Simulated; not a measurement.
All numbers below come from DFT PBE, scalar-relativistic, plane waves, PAW. Settings: cutoff 420 eV, Γ-centred meshes spaced at most about 0.3 Å⁻¹ (2π included), Gaussian smearing. No spin polarisation in the final relaxations.

All energies are static (0 K, no zero-point motion). All come from trial cells, and lower structures may exist.

**Question.** Order these relaxed structures of MgBr2 by energy, lowest first, with the energy over the lowest of them.
A. Space group Cmmm (No. 65), orthorhombic, a = 3.697 Å, b = 9.080 Å, c = 8.010 Å. Mg has 4 Br at 2.57 Å; around Br lie 2 Mg at 2.57 Å.
B. Space group P-1 (No. 2), triclinic, a = 3.881 Å, b = 3.882 Å, c = 15.447 Å, α = 83.9°, β = 89.2°, γ = 60.0°. Mg has 6 Br at 2.70 Å; around Br on its first site lie 3 Mg at 2.70 Å; Br on its second site is surrounded by 3 Mg at 2.70 Å.

**Answer.** B (0 meV/atom), A (216 meV/atom). Forms: B P-1; A Cmmm. Counting Br atoms around Mg (those within 1.25 times the shortest such distance or 1.15 times the sum of covalent radii, 1.27 where that leaves under three): B has Mg 6; A has Mg 4.

No dispersion correction is applied, so the spacing and binding between layers, chains or molecules are poorly described (P-1, Cmmm), and this can change margins and order among such cells. Cells relaxed within their symmetry can be saddle points. The P-1 cell of MgBr2 came from shaking the Cmmm one. The part of the Crystallography Open Database at hand lists MgBr2 in space group No. 164, which no cell shown has. Some candidate types were left out of the draw beforehand, so a known form may be missing.

Of two of the runs behind this (PBE cell relaxation; inputs of 3 to 6 atoms), the shorter needed 34 s of wall time and the longer 3.9 min, on one thread of Intel Xeon at 2.5 GHz (Skylake/Cascade Lake). Launch command: `dft run input.yaml --threads 1 --pin off --max-ram 2560MiB --backend cpu --events-out ev --progress --plain --runs-dir out`. The hosts were shared, so the times are rough. The program was a development build.
